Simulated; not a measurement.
What DFT gives for LuPd3

```yaml
crystal:
  lattice:
    - [3.94442, 0.00000, 0.00000]
    - [0.00000, 3.94442, 0.00000]
    - [0.00000, 0.00000, 3.94442]
  atoms:
    - { symbol: Pd, position: [0.00000, 0.50000, 0.50000] }
    - { symbol: Pd, position: [0.50000, 0.00000, 0.50000] }
    - { symbol: Pd, position: [0.50000, 0.50000, 0.00000] }
    - { symbol: Lu, position: [0.00000, 0.00000, 0.00000] }
```

Single point with r2SCAN, spin-orbit coupling. Cutoff 500 eV, PAW datasets, 9×9×9 Γ-centred k mesh, fermi-dirac filling (width 0.0128 eV).

The state carries no moments; the state need not be the lowest.

Problem. What happens at the Fermi level?

Solution. It is a metal, with about 2.7 states/eV a cell as the mean within 0.25 eV of the Fermi level, mostly Pd d (63 %) and Lu d (19 %).

Problem. How is the charge shared?

Solution. Bader charges in e: Lu +1.64, Pd -0.55. In the mean Lu gives up most and Pd takes most.

Problem. Is it stable against the elements?

Solution. -0.87 eV an atom against the elements' usual phases (free molecules for gases, crystals otherwise, with no correction for O₂ or N₂), so it is bound against them; other compounds may still compete. Relaxing would lower it.

Problem. What does the stress say?

Solution. The pressure is 14.0 GPa (compression positive), so with the atoms held at these fractions the cell would first expand.

Origin: a known structure type with other elements, at an estimated volume, so it need not be a known compound. Caveats: started without moments under time reversal, so no moment could form.

Time and hardware: the run behind this (4 atoms in its input) took 59 s of wall time on 2 threads (processor not recorded). The program was a development build.
